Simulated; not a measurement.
Steps from a short run of molecular dynamics on a 2×2×1 supercell (16 atoms) of BP (wurtzite), relaxed with r2SCAN; forces from r2SCAN, 3×3×4 mesh, Fermi-Dirac smearing of 0.052 eV, constant energy and volume (NVE), started at 600 K. Spin polarisation is off, nuclei are classical, and the run is far too short for thermal averages. The structure comes from a prototype and may be hypothetical.

Cell vectors in Å:
```
 6.3816  0.0000  0.0000
-3.1908  5.5267  0.0000
 0.0000  0.0000  5.2954
```

**Question.** At 8 fs positions (Å), velocities (Å/fs) and forces (eV/Å) are
```
B   0.0337  1.8082  0.0103    0.0036 -0.0025  0.0000   -0.2242  0.6247 -0.3513
B   1.6386  0.8861  2.6433    0.0019  0.0001  0.0015   -1.2950  1.6460  0.8875
P  -0.0347  1.8541  1.9847   -0.0042  0.0008  0.0005    0.1117 -0.7149  0.3285
P   1.6191  0.8647  4.7049    0.0032 -0.0066  0.0079    0.2490  0.5320 -1.4533
B  -1.5946  4.5434  0.0056    0.0010 -0.0060  0.0002    0.3335  0.6487 -0.0808
B  -0.0561  3.6954  2.6087   -0.0053  0.0015 -0.0040    0.6571  0.0549  0.4414
P  -1.6108  4.6836  1.9608   -0.0019  0.0077 -0.0029    0.0054 -2.3033 -0.0341
P   0.0481  3.7058  4.6030    0.0053  0.0018 -0.0033   -0.8391 -0.9783  0.3023
B   3.2171  1.8632  0.0059    0.0026  0.0015  0.0001   -0.2648 -0.4155 -0.1135
B   4.7168  0.8886  2.7098   -0.0056 -0.0034  0.0033    1.1351  0.2343 -1.5952
P   3.1813  1.8187  1.9710   -0.0008 -0.0029 -0.0015    0.4216  0.1116  0.1289
P   4.8064  0.9314  4.5941    0.0023  0.0015 -0.0032   -0.2006  0.2252  1.5377
B   1.6009  4.6299 -0.0002    0.0002  0.0039  0.0005   -0.1705  0.3066  0.3056
B   3.2109  3.6454  2.5918    0.0017 -0.0026 -0.0043   -0.3045  0.8364  1.1083
P   1.5938  4.5813  2.0121   -0.0005 -0.0029  0.0029   -0.3071  0.1201 -0.7244
P   3.1585  3.7182  4.6398   -0.0034  0.0034  0.0004    0.6923 -0.9286 -0.6874
```
Where are the atoms one step (2 fs) later, and what forces do they feel?

**Answer.**
```
B   0.0405  1.8042  0.0097   -0.2316  0.6697 -0.3456
B   1.6400  0.8892  2.6479   -1.3951  1.7134  0.9282
P  -0.0431  1.8552  1.9859    0.1590 -0.7342  0.3130
P   1.6257  0.8518  4.7198    0.2350  0.7130 -1.7128
B  -1.5919  4.5325  0.0058    0.3441  0.6982 -0.1045
B  -0.0655  3.6985  2.6014    0.7194  0.0475  0.5121
P  -1.6146  4.6975  1.9550    0.0071 -2.5888  0.0523
P   0.0581  3.7087  4.5967   -0.9845 -1.0878  0.3729
B   3.2218  1.8655  0.0060   -0.3111 -0.4511 -0.1241
B   4.7076  0.8822  2.7135    1.2397  0.2507 -1.7210
P   3.1800  1.8130  1.9682    0.4597  0.2233  0.1874
P   4.8110  0.9345  4.5886   -0.2311  0.2728  1.7175
B   1.6011  4.6383  0.0014   -0.1731  0.2832  0.3286
B   3.2138  3.6416  2.5852   -0.3327  0.8961  1.2004
P   1.5926  4.5756  2.0175   -0.3338  0.1622 -0.8681
P   3.1521  3.7244  4.6402    0.8291 -1.0681 -0.7365
```
The temperature goes from 325.6 to 249.2 K.

**Question.** At 12 fs positions (Å), velocities (Å/fs) and forces (eV/Å) are
```
B   0.0465  1.8027  0.0078    0.0028 -0.0002 -0.0012   -0.2150  0.6688 -0.3006
B   1.6364  0.8983  2.6559   -0.0030  0.0060  0.0047   -1.3985  1.5743  0.8552
P  -0.0513  1.8554  1.9875   -0.0040 -0.0001  0.0009    0.2205 -0.6905  0.2668
P   1.6325  0.8397  4.7326    0.0035 -0.0057  0.0058    0.1796  0.9147 -1.9247
B  -1.5881  4.5241  0.0057    0.0022 -0.0036 -0.0002    0.3165  0.6914 -0.1309
B  -0.0722  3.7019  2.5960   -0.0027  0.0017 -0.0022    0.7264  0.0274  0.5574
P  -1.6184  4.7082  1.9492   -0.0019  0.0045 -0.0028    0.0181 -2.6735  0.2087
P   0.0669  3.7103  4.5908    0.0041  0.0004 -0.0028   -1.0888 -1.1363  0.4478
B   3.2255  1.8662  0.0056    0.0015 -0.0001 -0.0003   -0.3446 -0.4501 -0.1260
B   4.7029  0.8767  2.7110   -0.0012 -0.0025 -0.0027    1.2733  0.2610 -1.6675
P   3.1793  1.8075  1.9656   -0.0002 -0.0026 -0.0012    0.4566  0.3741  0.2621
P   4.8152  0.9379  4.5852    0.0021  0.0018 -0.0012   -0.2594  0.3086  1.7500
B   1.6006  4.6477  0.0041   -0.0004  0.0049  0.0016   -0.1520  0.2052  0.3165
B   3.2155  3.6410  2.5829    0.0005  0.0005 -0.0001   -0.3349  0.8700  1.2061
P   1.5910  4.5700  2.0219   -0.0009 -0.0027  0.0019   -0.3345  0.2090 -0.9898
P   3.1467  3.7292  4.6397   -0.0024  0.0021 -0.0005    0.9367 -1.1539 -0.7311
```
Where are the atoms one step (2 fs) later, and what forces do they feel?

**Answer.**
```
B   0.0517  1.8035  0.0048   -0.1778  0.6248 -0.2205
B   1.6278  0.9131  2.6669   -1.3025  1.2549  0.6762
P  -0.0592  1.8548  1.9895    0.2978 -0.5877  0.1934
P   1.6396  0.8288  4.7430    0.0837  1.1302 -2.0879
B  -1.5831  4.5182  0.0051    0.2537  0.6324 -0.1565
B  -0.0764  3.7053  2.5925    0.6787 -0.0043  0.5761
P  -1.6222  4.7156  1.9437    0.0379 -2.5740  0.4246
P   0.0743  3.7104  4.5856   -1.1490 -1.1252  0.5271
B   3.2279  1.8652  0.0048   -0.3627 -0.4124 -0.1183
B   4.7028  0.8721  2.7026    1.2345  0.2679 -1.4413
P   3.1791  1.8026  1.9633    0.4102  0.5508  0.3510
P   4.8192  0.9418  4.5840   -0.2856  0.3284  1.6395
B   1.5996  4.6579  0.0080   -0.1087  0.0762  0.2678
B   3.2160  3.6435  2.5850   -0.3126  0.7646  1.1286
P   1.5890  4.5647  2.0250   -0.3085  0.2594 -1.0860
P   3.1425  3.7327  4.6383    1.0109 -1.1859 -0.6737
```
The temperature goes from 202.9 to 187.7 K.

**Question.** At 28 fs the positions in Å are
```
B    0.080   1.848  -0.014
B    1.497   1.049   2.755
P   -0.097   1.844   2.001
P    1.681   0.805   4.740
B   -1.544   4.516  -0.015
B   -0.064   3.720   2.619
P   -1.646   4.698   1.936
P    0.088   3.681   4.572
B    3.214   1.837  -0.007
B    4.782   0.864   2.584
P    3.184   1.798   1.966
P    4.836   0.978   4.614
B    1.595   4.701   0.039
B    3.198   3.698   2.667
P    1.570   4.540   2.008
P    3.148   3.719   4.615
```
What are the forces, and how far does the free energy (smearing included) lie above that of step 0, with the atoms on their sites?

**Answer.** 53.8 meV an atom; forces in eV/Å:
```
B    0.015  -0.385   0.530
B    1.208  -1.548  -1.068
P    1.116   0.996  -0.702
P   -1.078   1.790  -1.781
B   -0.445  -0.056   0.064
B   -0.274  -0.241   0.085
P    0.202  -0.543   1.369
P   -0.674   0.041   0.955
B    0.050   0.374   0.154
B   -0.871   0.002   1.303
P   -0.372   1.125   0.770
P   -0.194  -0.176  -0.160
B    0.281  -0.880  -0.615
B    0.012  -0.560  -0.769
P    0.314   0.576  -0.724
P    0.711  -0.515   0.588
```

**Question.** At 32 fs the positions in Å are
```
B    0.088   1.857  -0.007
B    1.477   1.056   2.757
P   -0.097   1.847   1.999
P    1.684   0.818   4.716
B   -1.542   4.518  -0.021
B   -0.062   3.718   2.634
P   -1.651   4.681   1.948
P    0.082   3.669   4.578
B    3.206   1.835  -0.008
B    4.797   0.865   2.573
P    3.184   1.809   1.975
P    4.838   0.988   4.625
B    1.600   4.690   0.036
B    3.192   3.705   2.683
P    1.566   4.539   1.992
P    3.159   3.708   4.612
```
What are the forces, and how far does the free energy (smearing included) lie above that of step 0, with the atoms on their sites?

**Answer.** 52.3 meV an atom; forces in eV/Å:
```
B   -0.084  -0.593   0.488
B    1.613  -1.683  -1.218
P    1.169   1.100  -0.724
P   -1.227   1.417  -1.267
B   -0.471   0.055   0.238
B   -0.306  -0.223  -0.144
P    0.263  -0.173   1.093
P   -0.467   0.383   0.921
B    0.234   0.460   0.244
B   -1.268  -0.026   1.476
P   -0.444   0.885   0.614
P   -0.128  -0.513  -0.361
B    0.257  -0.731  -0.733
B    0.004  -0.684  -1.111
P    0.367   0.600  -0.329
P    0.487  -0.273   0.813
```

**Question.** At 44 fs positions (Å), velocities (Å/fs) and forces (eV/Å) are
```
B   0.0976  1.8378  0.0377   -0.0012 -0.0035  0.0027   -0.4984 -0.0613 -0.6033
B   1.5392  0.9543  2.6650    0.0099 -0.0123 -0.0121    0.1767  0.0846 -0.3165
P  -0.0679  1.8813  1.9784    0.0038  0.0028 -0.0017    0.4489 -0.7539  0.4575
P   1.6589  0.8887  4.6209   -0.0036  0.0066 -0.0080   -0.4582 -0.1400  0.5050
B  -1.5680  4.5399 -0.0150   -0.0028  0.0044  0.0027    0.1251  0.6028  0.3798
B  -0.0710  3.6958  2.6610    0.0000 -0.0023  0.0005    0.4157  0.0014 -0.2748
P  -1.6559  4.6306  2.0067    0.0003 -0.0041  0.0049    0.4650 -0.0188 -0.6341
P   0.0543  3.6470  4.6210   -0.0028 -0.0007  0.0045   -0.2286  0.5687  0.2205
B   3.2080  1.8578  0.0108    0.0016  0.0022  0.0029    0.1886 -0.2623  0.1752
B   4.7511  0.8770  2.6469   -0.0063  0.0028  0.0095    0.1675  0.4860 -0.0214
P   3.1695  1.8585  2.0137   -0.0016  0.0039  0.0030   -0.0493 -0.7237 -0.5563
P   4.8411  0.9980  4.6471   -0.0001 -0.0013  0.0012   -0.2133 -1.3047 -0.2041
B   1.6305  4.6158 -0.0283    0.0024 -0.0061 -0.0069   -0.2046  0.3956  0.0892
B   3.1684  3.6750  2.6471   -0.0026 -0.0040 -0.0054   -0.1700  0.1461  0.1611
P   1.5628  4.5529  1.9440   -0.0001  0.0023 -0.0033   -0.0792  0.6286  0.6171
P   3.2029  3.6681  4.6212    0.0038 -0.0030  0.0015   -0.0859  0.3510  0.0049
```
Where are the atoms one step (2 fs) later, and what forces do they feel?

**Answer.**
```
B   0.0943  1.8306  0.0420   -0.5345  0.1154 -0.7598
B   1.5593  0.9299  2.6403   -0.2197  0.5544  0.0751
P  -0.0600  1.8864  1.9753    0.3325 -1.0939  0.6114
P   1.6514  0.9018  4.6052   -0.2333 -0.3501  0.7094
B  -1.5733  4.5498 -0.0089    0.2275  0.5868  0.3040
B  -0.0702  3.6911  2.6616    0.5229  0.0591 -0.2006
P  -1.6549  4.6225  2.0161    0.4742 -0.1677 -0.9402
P   0.0485  3.6460  4.6301   -0.2301  0.5437  0.0399
B   3.2116  1.8617  0.0169    0.1150 -0.4116  0.1034
B   4.7387  0.8836  2.6660    0.4691  0.4811 -0.3811
P   3.1662  1.8660  2.0194    0.0922 -1.0271 -0.7820
P   4.8409  0.9945  4.6495   -0.2672 -1.3333 -0.1149
B   1.6349  4.6043 -0.0420   -0.2790  0.5287  0.3066
B   3.1629  3.6673  2.6366   -0.1740  0.4193  0.4832
P   1.5626  4.5579  1.9377   -0.1532  0.6478  0.7080
P   3.2104  3.6623  4.6242   -0.1424  0.4473 -0.1625
```
The temperature goes from 455.0 to 431.9 K.

**Question.** At 56 fs positions (Å), velocities (Å/fs) and forces (eV/Å) are
```
B   0.0497  1.8115  0.0211   -0.0063  0.0004 -0.0051   -0.2730  0.6115 -0.4049
B   1.6260  0.8629  2.5467    0.0017 -0.0002 -0.0041   -1.3097  1.4346  1.4698
P  -0.0169  1.8862  1.9721    0.0044 -0.0026  0.0006   -0.0747 -1.6164  0.4496
P   1.6142  0.9565  4.5441   -0.0031  0.0042 -0.0042    0.5684 -0.8889  1.3851
B  -1.5845  4.6240  0.0292    0.0002  0.0082  0.0032    0.2369 -0.0921 -0.3699
B  -0.0356  3.6746  2.6595    0.0058 -0.0007  0.0001    0.3999  0.2335  0.1563
P  -1.6416  4.5754  2.0400    0.0020 -0.0054  0.0001    0.3685 -0.3009 -1.5147
P   0.0153  3.6509  4.6721   -0.0036  0.0014  0.0033   -0.1244  0.6160 -0.8034
B   3.2302  1.8540  0.0464    0.0013 -0.0032  0.0019   -0.2419 -0.4407 -0.4218
B   4.7162  0.9369  2.7204    0.0022  0.0062  0.0001    1.0652 -0.0098 -1.3244
P   3.1547  1.8796  2.0292   -0.0003 -0.0008 -0.0009    0.6447 -1.2051 -1.1791
P   4.8331  0.9535  4.6606   -0.0015 -0.0059  0.0011   -0.5695 -0.9387 -0.0496
B   1.6397  4.5781 -0.0812   -0.0009 -0.0003 -0.0002   -0.2529  0.3637  0.9583
B   3.1284  3.6652  2.6245   -0.0036  0.0036  0.0031    0.1089  0.7600  0.9192
P   1.5580  4.5954  1.9212   -0.0008  0.0048 -0.0002   -0.1569  0.6613  0.9773
P   3.2440  3.6439  4.6342    0.0029 -0.0007  0.0005   -0.3895  0.8119 -0.2478
```
Where are the atoms one step (2 fs) later, and what forces do they feel?

**Answer.**
```
B   0.0366  1.8135  0.0102   -0.1330  0.5810 -0.1614
B   1.6270  0.8651  2.5411   -1.2586  1.1470  1.4825
P  -0.0082  1.8801  1.9737   -0.1429 -1.4358  0.2904
P   1.6083  0.9645  4.5364    0.6099 -0.8845  1.4818
B  -1.5836  4.6403  0.0349    0.1556 -0.2813 -0.4922
B  -0.0232  3.6736  2.6600    0.2446  0.2123  0.1827
P  -1.6375  4.5644  2.0393    0.3294 -0.0381 -1.3972
P   0.0080  3.6540  4.6782   -0.0591  0.6621 -0.9264
B   3.2322  1.8468  0.0493   -0.2959 -0.3056 -0.5254
B   4.7226  0.9492  2.7183    0.9822 -0.1538 -1.2382
P   3.1544  1.8772  2.0267    0.6587 -0.9294 -1.0741
P   4.8298  0.9411  4.6629   -0.6028 -0.7494 -0.1820
B   1.6373  4.5783 -0.0800   -0.1802  0.1871  0.9709
B   3.1215  3.6738  2.6324    0.2197  0.5325  0.7291
P   1.5563  4.6054  1.9213   -0.0738  0.6191  0.9984
P   3.2495  3.6430  4.6350   -0.4536  0.8366 -0.1389
```
The temperature goes from 253.1 to 268.0 K.

Timing: the r2SCAN dynamics run behind this (16 atoms in its input) needed 5.5 min of wall time on 4 threads of Arm Neoverse N1. Launch command: `dft run input.yaml --threads 4 --pin off --max-ram 3686MiB --backend cpu --events-out ev --progress --plain --runs-dir out`. The host was shared with other jobs. The program was a development build.
